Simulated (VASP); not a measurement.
Wanted: the native input for a VASP 6.6.1 run.

| Quantity | Value |
| --- | --- |
| Task | electrostatic potential |
| Functional | PBE |
| Potentials or basis | VASP PAW PBE potentials, release 64 (Si, C) |
| Cutoff | 520 eV |
| k mesh | 6 × 4 × 3 |
| Occupations | gaussian, width 0.05 eV |
| Spin | no spin polarisation |
| Further INCAR settings | ALGO = Fast; EDIFF = 1e-06 |

The structure of Si3C (an interface model) lies in POSCAR:

```
Si3C
1.0
    3.4640085065      0.0000000000      0.0000000000
    0.0000000000      4.8988478100      0.0000000000
    0.0000000000      0.0000000000      7.0411226868
Si C
6 2
Direct
    0.0000000000      0.0000000000      0.0000000000
    0.5000000000      0.5000000000      0.3102187038
    0.0000000000      0.2500000000      0.3102187038
    0.5000000000      0.7500000000      0.0000000000
    0.0000000000      0.0000000000      0.6204374076
    0.5000000000      0.5000000000      0.8102187038
    0.0000000000      0.2500000000      0.8102187038
    0.5000000000      0.7500000000      0.6204374076
```

These files were run (other wordings do the same):

INCAR

```
SYSTEM = Si3C
PREC     = Accurate       ! precision mode
ENCUT    = 520            ! plane-wave cutoff, eV
EDIFF    = 1E-6           ! SCF threshold, eV
ISMEAR   = 0              ! smearing method
SIGMA    = 0.05           ! smearing width, eV
LREAL    = .False.        ! projectors in reciprocal space
LASPH    = .True.         ! aspherical terms in the spheres
NELM     = 80             ! most SCF steps
ALGO     = Fast           ! electronic algorithm
ISIF     = 2              ! what is computed and relaxed
LWAVE    = .False.        ! write WAVECAR
LCHARG   = .True.         ! write CHGCAR
GGA      = PE             ! functional
LVHAR    = .True.       
KPAR     = 2
```

KPOINTS

```
regular mesh
0
Gamma
  6 4 3
  0 0 0
```

Potentials or basis: VASP PAW PBE potentials, release 64 (Si, C).

The run is started by

```sh
$ cat potpaw_PBE.64/Si/POTCAR potpaw_PBE.64/C/POTCAR > POTCAR
$ mpirun -np 2 vasp_std > vasp.out
```

It gave:

```
Pressure               : 17.0 GPa
Largest force          : 15.199 eV/Å
Band gap on the k mesh : none (metal or under the smearing width)
```

Caveat: so large a pressure means that the cell lies far from this level's equilibrium, or that cutoff or potentials fall short.

Wall time 37 s on 2 MPI ranks on Intel(R) Xeon(R) Platinum 8488C (Sapphire Rapids) (shared host), peak memory 0.23 GiB a rank.
